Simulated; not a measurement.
Energy ranking of MnB4W structures

All numbers below come from DFT PBE, scalar-relativistic, plane waves, PAW. All cells share a 420 eV cutoff and Γ-centred k meshes spaced at most about 0.3 Å⁻¹ (about 0.25 or finer for metals, 2π included). Spin is collinear in cells that carry moments; the others ran without spin or lost their moments.

The zero of energy is the elements' standard structures at the same level; no fitted shifts are applied.

All energies are static (0 K, no zero-point motion). Larger cells and other orderings weren't all tried, so the list isn't exhaustive. For metals, differences of a few meV/atom aren't resolved. These runs have no spin–orbit coupling, which can matter for W. Another magnetic order may lie lower.

Invented guesses were relaxed alike, and ends that match in structure, energy and magnetic state were merged. ΔE counts from the first row. Coordination counts B atoms around Mn and W (those within 1.25 times the shortest such distance or 1.15 times the sum of covalent radii).

```tsv
#	reached from	type and space group	atoms	Å³/atom	coordination	ΔE (meV/atom)	gap on mesh (eV)	moments
1	a cell proposed by chemical analogy	P-6m2 (No. 187)	12	8.5	Mn 10, W 10	0	0.00	opposed, 1.3 μB
2	a cell proposed by chemical analogy	P-6m2 (No. 187)	12	8.5	Mn 10, W 10	9	0.00	none
3	B4OsW type (P-6m2)	P-6m2 (No. 187)	6	8.8	Mn 8, W 8	23	0.00	parallel, 0.2 μB
4	random cell	P6/mmm (No. 191)	6	8.2	Mn 12, W 12	117	0.00	parallel, 2.0 μB
5	a cell proposed by chemical analogy	Pmmm (No. 47)	6	8.3	Mn 12, W 12	163	0.00	parallel, 2.2 μB
```

The lowest: Space group P-6m2 (No. 187), hexagonal, a = 2.988 Å, c = 13.218 Å. Around Mn lie 10 B at 2.07–2.25 Å; B on a site of symmetry 3m is surrounded by 3 B at 1.84 Å, 1 W at 2.21 Å and 3 Mn at 2.25 Å; B on a second site of symmetry 3m has 3 B at 1.84 Å, 1 Mn at 2.07 Å and 3 W at 2.33 Å; B on a site of symmetry -6m2 is surrounded by 3 B at 1.73 Å and 6 W at 2.37 Å; around W lie 10 B at 2.21–2.37 Å; 3 more sites not described. Its energy over the elements is −0.33 eV/atom. A negative formation energy is needed for stability but isn't enough: competing phases decide. An observed structure of this formula, if there is one, may be missing.

```
Mn B W
1.0
     2.98808    0.00000    0.00000
    -1.49404    2.58775    0.00000
     0.00000    0.00000   13.21803
Mn B W
2 8 2
Cartesian
  0.0000 0.0000 11.8825
  0.0000 0.0000 1.3355
  0.0000 1.7252 2.7726
  0.0000 0.0000 3.4082
  1.4940 0.8626 6.6090
  0.0000 0.0000 6.6090
  0.0000 1.7252 10.4454
  0.0000 0.0000 9.8098
  1.4940 0.8626 0.0000
  0.0000 1.7252 0.0000
  0.0000 1.7252 4.9786
  0.0000 1.7252 8.2395
```

The second: Space group P-6m2 (No. 187), hexagonal, a = 2.982 Å, c = 13.174 Å. Mn is surrounded by 10 B at 2.07–2.24 Å; B on a site of symmetry 3m is surrounded by 3 B at 1.84 Å, 1 W at 2.20 Å and 3 Mn at 2.24 Å; B on a second site of symmetry 3m has 3 B at 1.84 Å, 1 Mn at 2.07 Å and 3 W at 2.32 Å; W is surrounded by 10 B at 2.20–2.38 Å; 4 more sites not described. Counting B atoms around Mn and W, the first and the second both have Mn 10, W 10. The first and the second both hold B–B nets. The first is the arrangement of the second with opposed moments near 1.3 μB. Cells relaxed within their symmetry can be saddle points.

```
CELL_PARAMETERS angstrom
2.98195 0.00000 0.00000
-1.49098 2.58245 0.00000
0.00000 0.00000 13.17439
ATOMIC_POSITIONS crystal
Mn 0.00000 0.00000 0.89991
Mn 0.00000 0.00000 0.10009
B 0.33333 0.66667 0.20865
B 0.00000 0.00000 0.25709
B 0.66667 0.33333 0.50000
B 0.00000 0.00000 0.50000
B 0.33333 0.66667 0.79135
B 0.00000 0.00000 0.74291
B 0.66667 0.33333 0.00000
B 0.33333 0.66667 0.00000
W 0.33333 0.66667 0.37560
W 0.33333 0.66667 0.62440
```

Some types were kept out of the candidates beforehand, so the set may lack a known form.
